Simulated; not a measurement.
# MgCrF6: one geometry, two states, part 2 of 2

An SCF can end in more than one state. Here MgCrF6, a cell strained and shaken away from equilibrium, is run from each state found earlier: which lies lowest, and what else changes?

DFT, PBE, with U_eff = 4.3 eV on Cr d, plane waves, PAW.

## 4. State B: the run

File input.yaml:

```yaml
crystal:
  lattice:
    - [5.17798, -0.003351, 0.002335]
    - [-2.591892, 4.486425, -0.001389]
    - [0.003943, -2.990051, 4.451298]
  atoms:
    - { symbol: Cr, position: [0.988967, 0.967288, 0.987627] }
    - { symbol: F, position: [0.258839, 0.934782, 0.796477] }
    - { symbol: F, position: [0.902384, 0.220974, 0.810891] }
    - { symbol: F, position: [0.72459, 0.583406, 0.807698] }
    - { symbol: F, position: [0.705593, 0.097693, 0.24392] }
    - { symbol: F, position: [0.137046, 0.878523, 0.195026] }
    - { symbol: F, position: [0.33106, 0.477461, 0.254853] }
    - { symbol: Mg, position: [0.436817, 0.016871, 0.505325] }
kpoints:
  mp_grid: { grid: [4, 5, 4], shift: [0.5, 0.5, 0.5] }
magnetization:
  spin_polarized: false
scf:
  occupations: { method: cold, width: 0.0155 }
  lower_state_search: "off"
  max_iter: 200
hamiltonian:
  pseudopotentials: { kind: paw }
  xc: pbe
  hubbard: { projectors: atomic, sites: [{ species: Cr, l: d, u_eff: 4.3 }] }
basis:
  ecutwfc: 420
  fft_grid_basis: typed
output:
  forces: true
  stress: true
  eigenvalues: true
  populations: true
  elf: true
  write_potential: true
  volumetric_format: npy
  dos:
    e_range: [-12, 8]
    de: 0.05
    projected: { site_lists: { Cr: [Cr], F: [F], Mg: [Mg] } }
  write_density: true
checkpoint:
  read: saved_state
```

Run with:

```sh
$ dft run input.yaml --threads 1 --pin off --max-ram 2560MiB --backend cpu --events-out ev --progress --plain --runs-dir out
```

Standard output:

```text
Warning: checkpoint.read: basis.xc_grid differs: saved 1, current 2 (points along each axis for each point of the dense box; where the key is left out runs that use forces, runs that use the stress, dielectric runs by a finite field, finite-displacement phonons, runs of phonons.displacement_patterns under a GGA or a meta-GGA, phonons by method: dfpt, dielectric runs by the response, runs on support functions, runs on PAW files under a meta-GGA or a hybrid on one, runs at kind: all_electron or under a hybrid on a GGA, runs under a text's formulas of a gradient, and runs on PAW files that evaluate rPW86 or Becke's exchange or LYP's correlation can take a finer level, which can go by the root key accuracy; a number is taken as typed: the saved number, typed, holds this deck to the state's level, where the deck is accepted there); the SCF iterates at this deck's level from the saved density; a trajectory continued from that state goes on on another energy surface; basis.xc_grid: 1, typed and accepted, keeps it on the saved one
Warning: RAYON_NUM_THREADS=1 ignored (pool sized by the plan → 1); use --threads N
Engine: dft, aarch64-unknown-linux-gnu
Pseudopotentials: kind: paw
Pseudopotential: Cr, paw, valence charge 14, recommended cutoff 420 eV (normal), Cr.paw
Pseudopotential: F, paw, valence charge 7, recommended cutoff 420 eV (normal), F.paw
Pseudopotential: Mg, paw, valence charge 10, recommended cutoff 420 eV (normal), Mg.paw
Functional definition: PBE
  parameter kappa = 0.804
  parameter beta = 0.06672455060314922
  exchange = pbe_x(kappa = kappa, mu = beta*pi^2/3)
  correlation = pbe_c(beta = beta)
Crystal: 8 atoms, lattice volume = 103.364 Å³
Basis set: ecut = 420 eV, 2005 PW (Γ), exchange–correlation on 72×72×72 points (8 copies of the dense FFT grid, shifted against one another)
Bands: 41, of which v1, the nominal top of the filled ones, is band 33 counted from 1 (32 counted from 0)
Symmetry: 1 space group operations
Space group: P1 (ITA 1), of the structure as read, at distance tolerance 4.7e-5 Å
k-points: 40 of 80 (time reversal used)
Non-local potential: Cr, projectors of the file, l = 0: 3, l = 1: 2, l = 2: 3, l = 3: 1
Non-local potential: F, projectors of the file, l = 0: 2, l = 1: 2, l = 2: 1
Non-local potential: Mg, projectors of the file, l = 0: 3, l = 1: 2, l = 2: 1
PAW form: soft (Blöchl's): semilocal exchange-correlation on the pseudo side does not see the compensation charge
PAW one-centre angular grid: Cr, 590 points (default); XC on 64 Gauss nodes
PAW one-centre angular grid: F, 110 points (default); XC on 64 Gauss nodes
PAW one-centre angular grid: Mg, 110 points (default); XC on 64 Gauss nodes
Initial density: read from a saved state, or passed on in memory by an earlier SCF of this step, an earlier step, the calling program or the single point that the run made first
Initial wavefunctions: pseudopotential atomic-orbital guess
Functional: x = pbe(κ = 0.804, μ = 0.2195149727645171), c = pbe(β = 0.06672455060314922)
iter 1 solved again at ethr=2.46e-5 eV; its pass at ethr=3.10e-3 eV (dr2=1.62e-2 eV) is discarded
SCF iter   1: F=—  HF=-10148.263969 eV  |F-HF|=—  |Δ(HF+E_count)|=         —  Δρ=1.62e-2  dr2=1.64e-2  ethr=2.46e-5  ⟨swp⟩=2.6  Hψ=9967  notcnv=0
preconditioner: auto → Resta (q_TF=auto, 2.532 Å⁻¹)  ε∞=4.3  [insulator: Δε(μ)=0.829 eV  Ē_g=14.204 eV  σ=0.015 eV  W_gap=1.00  n_scr=26 (ndim 8)  ℏωp=25.8 eV  f_vac=0.221  D(μ)=0.00/eV (n_scr^D=0)  ε∞_Penn≈4.3  vacuum switching on, ρ_ref=1.5e-2 e/Å³]
SCF iter   2: F=—  HF=-10148.498271 eV  |F-HF|=—  |Δ(HF+E_count)|=   2.34e-1  S|Δr|=    0.00e0  Δρ=8.33e-3  dr2=4.48e-3  ethr=2.46e-5  ⟨swp⟩=3.3  Hψ=2878  notcnv=0
SCF iter   3: F=—  HF=-10148.636300 eV  |F-HF|=—  |Δ(HF+E_count)|=   1.38e-1  S|Δr|=    0.00e0  Δρ=2.22e-3  dr2=4.34e-3  ethr=6.78e-6  ⟨swp⟩=4.0  Hψ=3502  notcnv=0
SCF iter   4: F=—  HF=-10148.636501 eV  |F-HF|=—  |Δ(HF+E_count)|=   2.01e-4  S|Δr|=    0.00e0  Δρ=3.08e-4  dr2=5.98e-5  ethr=6.57e-6  ⟨swp⟩=2.9  Hψ=3115  notcnv=0  defer=3
SCF iter   5: F=—  HF=-10148.636627 eV  |F-HF|=—  |Δ(HF+E_count)|=   1.26e-4  S|Δr|=    0.00e0  Δρ=1.40e-4  dr2=2.22e-5  ethr=9.06e-8  ⟨swp⟩=2.0  Hψ=2701  notcnv=0  defer=3
SCF iter   6: F=—  HF=-10148.636651 eV  |F-HF|=—  |Δ(HF+E_count)|=   2.39e-5  S|Δr|=    0.00e0  Δρ=5.97e-5  dr2=3.72e-6  ethr=3.37e-8  ⟨swp⟩=2.0  Hψ=2659  notcnv=0  defer=3
SCF iter   7: F=—  HF=-10148.636651 eV  |F-HF|=—  |Δ(HF+E_count)|=   3.48e-7  S|Δr|=    0.00e0  Δρ=2.65e-5  dr2=4.97e-7  ethr=5.64e-9  ⟨swp⟩=2.0  Hψ=2295  notcnv=0  defer=3
SCF iter   8: F=-10148.636652 eV  HF=-10148.636651 eV  |F-HF|=1.82e-7  |Δ(HF+E_count)|=   5.96e-7  S|Δr|=    0.00e0  Δρ=1.20e-5  dr2=7.88e-8  ethr=1.52e-10  ⟨swp⟩=9.2  Hψ=11234  notcnv=0
SCF 1 converged in 8 iterations: F = -10148.636652 eV  dr2 = 7.88e-8
SCF converged after 8 iterations
Stability not checked: this state was not tested for a lower state beside it, because cold or Methfessel-Paxton smearing, or corrected tetrahedra, fill the levels in a way that the test cannot read (fill_not_monotonic; see scf.lower_state_search)
Free energy (F): -10148.636652 eV
Harris-Foulkes:  -10148.636651 eV  (|F-HF|=1.82e-7)
Internal energy: -10148.636652 eV  (E = F + TS)
E sigma→0 (E₀):  -10148.636652 eV
Fermi energy:    3.386159 eV
Step filling:    the computed levels leave a gap of 0.8232 eV = 53.1 smearing widths at the electron count; against every level under it full and every level over it empty, smearing changes F+E_penalty+E_count by -2.86e-313 meV and its σ→0 estimate by -8.01e-308 meV
--- Per-component energies (eV) ---
  E_band       = -1034.810166
  E_kinetic    = 1656.338886
  E_local      = -8058.741318  (includes V_loc(G=0)·N_el)
  E_nonlocal   = 614.053948
  E_hartree    = 3120.462481
  E_xc         = -645.205476
  E_vxc        = -826.098958  (∫ρ·V_xc dr)
  E_hubbard    = 4.207249  (on-site DFT+U / exact-exchange correction)
  E_vhub       = -3.035038  (the Hubbard potential's part of the band-sum identity)
  E_paw        = -2688.254696  (= ΣΔE_a)
  E_vpaw       = -658.254245  (= ΣTr[D̂ρ^β])
  E_aug_tail   = 0.012839  (compensation charges beyond the density's cutoff)
  E_ewald      = -4151.510565
  E_smearing   = 0.000000  (= −TS)
  E_closure    = 0.000000  (closes the sum)
  Σ components = -10148.636652   (vs F -10148.636652, Δ=0.00e0)
--- Forces (eV/Å), atoms counted from 1 ---
  atom   1  Cr    -2.35092207    14.32952182     7.07271731
  atom   2  F      1.43485742     0.72413644    -1.37422800
  atom   3  F      0.49211691    -1.86787607    -0.56620998
  atom   4  F     -4.40085540    -9.53157166    -7.41280685
  atom   5  F      1.25540582    -0.08685583    -0.16983683
  atom   6  F      1.51282902    -2.02113836     2.79189769
  atom   7  F     -0.44805772    -0.73786344     0.08562307
  atom   8  Mg     2.50466556    -0.80838309    -0.42715139
  max |Σ_I F_I| component: 3.95e-5 eV/Å
--- Stress (GPa, compression-positive) ---
        5.201761       5.626429       8.757641
        5.626474      17.974333       8.522990
        8.757664       8.522978      14.447174
  P = ⅓ Tr σ = 12.5411 GPa (125.411 kbar)
--- Band table (eV; the first three rows and the last of 40) ---
  k-point 0: bands = ["-70.9080", "-70.2670", "-43.3316", "-40.9724", "-40.7690", "-37.7149", "-37.6691", "-37.6254", "-23.0403", "-20.4792", "-20.0372", "-18.5118", "-17.7131", "-17.3605", "-6.1432", "-5.0189", "-4.8524", "-3.6640", "-3.1573", "-2.7612", "-1.9435", "-1.3306", "-0.9462", "-0.6435", "-0.2637", "0.0819", "0.4775", "0.7337", "1.0563", "1.2778", "1.4511", "1.8739", "2.7803", "3.8564", "3.9379", "5.9633", "6.3038", "9.4636", "12.8081", "13.9883", "14.3411"]
  k-point 1: bands = ["-70.9080", "-70.2671", "-43.3315", "-40.9724", "-40.7690", "-37.7149", "-37.6691", "-37.6255", "-23.0398", "-20.4459", "-20.0692", "-18.5169", "-17.6997", "-17.3891", "-6.1541", "-5.0098", "-4.8168", "-3.4358", "-3.2493", "-2.6731", "-1.8605", "-1.2858", "-0.9829", "-0.7572", "-0.2608", "-0.0267", "0.2779", "0.7735", "1.0482", "1.2970", "1.4515", "1.6307", "2.8581", "3.8942", "3.9346", "5.8930", "6.3129", "10.4386", "12.0122", "13.4390", "14.1821"]
  k-point 2: bands = ["-70.9079", "-70.2671", "-43.3315", "-40.9724", "-40.7689", "-37.7148", "-37.6691", "-37.6255", "-23.0445", "-20.4462", "-20.0683", "-18.5117", "-17.6923", "-17.3840", "-6.1464", "-5.0531", "-4.8431", "-3.4952", "-3.2202", "-2.6555", "-1.8519", "-1.3152", "-0.9788", "-0.7679", "-0.1854", "-0.0765", "0.4341", "0.7213", "1.0977", "1.3208", "1.4691", "1.6893", "2.8676", "3.8604", "3.9057", "5.9979", "6.3393", "9.5143", "12.8634", "13.5490", "14.2720"]
  k-point 39: bands = ["-70.9080", "-70.2670", "-43.3315", "-40.9725", "-40.7689", "-37.7148", "-37.6691", "-37.6255", "-23.0426", "-20.4662", "-20.0338", "-18.5107", "-17.7247", "-17.3539", "-6.1559", "-5.0611", "-4.8465", "-3.6364", "-3.1943", "-2.5813", "-1.8608", "-1.3457", "-0.9790", "-0.6088", "-0.2642", "0.0655", "0.4633", "0.6002", "0.9477", "1.2867", "1.4782", "1.8887", "2.8752", "3.8409", "3.9041", "6.0210", "6.3034", "9.6030", "12.5732", "13.3231", "15.0026"]
Occupation matrices written to <dir>
--- Löwdin populations: 8 sites ---
  site symbol       q [e]
     0     Cr     12.4409
     1      F      7.5015
     2      F      7.6065
     3      F      7.1554
     4      F      7.6429
     5      F      7.4860
     6      F      7.5534
     7     Mg      8.3226
  spilling = 0.004408 (of n_electrons = 66.000000)
```

Run time: 28 s. Hardware: 1 thread of Arm Neoverse V1, shared host; peak memory 0.45 GiB.

## 5. What state B looks like

States per cell by energy window, from dos.tsv and pdos.tsv (tetrahedra; eV from the Fermi level):

```tsv
from	to	total	Cr d	F p
-9.0	-8.0	4.00	0.59	3.36
-8.0	-7.0	0.39	0.05	0.32
-7.0	-6.0	4.49	0.70	3.65
-6.0	-5.0	3.12	0.30	2.75
-5.0	-4.0	5.62	0.20	5.29
-4.0	-3.0	5.04	0.21	4.72
-3.0	-2.0	7.17	0.25	6.82
-2.0	-1.0	4.17	0.07	4.06
-1.0	0.0	2.00	1.14	0.81
0.0	1.0	4.00	2.88	0.93
1.0	2.0	0.00	0.00	0.00
2.0	3.0	4.00	2.60	1.02
3.0	4.0	0.00	0.00	0.00
```

On the mesh the valence top lies at -0.42 eV and the conduction bottom at 0.40 eV on this scale.

Gathered by element (positive charge: electrons given up): Löwdin charges also hold the electrons that the projection spills.

```tsv
element	atoms	Löwdin charge (e)
Cr	1	+1.56
F	6	-0.64 to -0.16
Mg	1	+1.68
```

The Löwdin projection spills 0.4 % of the electrons and depends on the orbitals chosen; where it disagrees with Bader's partition, neither is an observable.

Eigenvalues of the corrected shells' occupation matrices:

```tsv
atom	shell	spin	eigenvalues
Cr1	d	each	0.36 0.37 0.43 0.53 0.98
```

## 6. Comparison

This closing draws on all 2 parts.

```tsv
state	free energy (meV/atom)	largest site moment (μB)	size of the net moment (μB/cell)	gap (eV)	pressure (GPa)	largest force (eV/Å)	SCF cycles
A	0.0	1.34	2.00	0.83	14.2	18.24	9
B	162.9	–	–	0.82	12.5	16.15	8
```

What this shows: State A wins by 162.9 meV per atom over B. The atoms are far from rest (forces to 18.2 eV/Å), so order and character hold for this geometry alone. At the same volume their pressures differ by 1.7 GPa, the state with the larger moments having the higher pressure, so it wants the larger volume. Not all runs allow spin: where it is off, the gap in energy is mostly the cost of forbidding moments, not two ends of one search.

Keep in mind: atoms or cell far from equilibrium.
